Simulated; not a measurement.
All numbers below come from an electronic-structure code, DFT PBE, scalar-relativistic, plane waves, PAW. All cells share a 420 eV cutoff and Γ-centred k meshes spaced at most about 0.3 Å⁻¹ (about 0.25 or finer for metals, 2π included). Collinear spin in cells that started with moments and kept them past the coarse steps, no spin elsewhere.

Temperature and zero-point effects are left out.

Two relaxed structures of LaScF2:

1. (site moments La 1.2 (×2); Sc 0.3 (×2) μB)

```
La Sc F
1.0
     0.00000    4.69372    4.69372
     4.69372    0.00000    4.69372
     4.69372    4.69372    0.00000
La Sc F
2 2 4
Direct
  0.75000 0.75000 0.75000
  0.50000 0.50000 0.50000
  0.00000 0.00000 0.00000
  0.25000 0.25000 0.25000
  0.12500 0.12500 0.12500
  0.12500 0.12500 0.62500
  0.12500 0.62500 0.12500
  0.62500 0.12500 0.12500
```

2. (no spin)

```
La Sc F
1.0
     4.38394    0.00000    0.00000
     0.00000    4.38394    0.00000
     0.00000    0.00000    3.70712
La Sc F
1 1 2
Direct
  0.50000 0.50000 0.50000
  0.00000 0.00000 0.00000
  0.50000 0.00000 0.00000
  0.00000 0.50000 0.00000
```

Problem. Which would you expect to be lower, and how large is the difference?

Solution. Cell 2 is lower, by 0.35 eV/atom. Cell 1 has space group Fd-3m (No. 227), 25.9 Å³/atom and no gap on its mesh; cell 2 has space group P4/mmm (No. 123), 17.8 Å³/atom and no gap. Counting F atoms around La and Sc (those within 1.25 times the shortest such distance or 1.15 times the sum of covalent radii; the shortest distance is added where it is long for a bond), cell 1 has La 12 from 3.9 Å, Sc 4 and cell 2 has La 8, Sc 4. Their magnetic states differ too. The denser one is the lower, and pressure would at first widen the difference. Both come from invented guesses. A third cell relaxed alike, in P6/mmm, lies 89 meV/atom below the lower of the two.

The magnetic state reached may not be the lowest. Cells relaxed within their symmetry can be saddle points. Some structure types and database cells were kept out of the candidates from the start, so a known form may be missing.

Timing: 3 of the runs behind this (PBE cell relaxation; inputs of 4 to 8 atoms) took 98 s to 12 min of wall time each, on one thread of Intel Xeon at 2.5 GHz (Skylake/Cascade Lake). Launch command: `dft run input.yaml --threads 1 --pin off --max-ram 2560MiB --backend cpu --events-out ev --progress --plain --runs-dir out`. The hosts were shared with other jobs. The program was a development build.
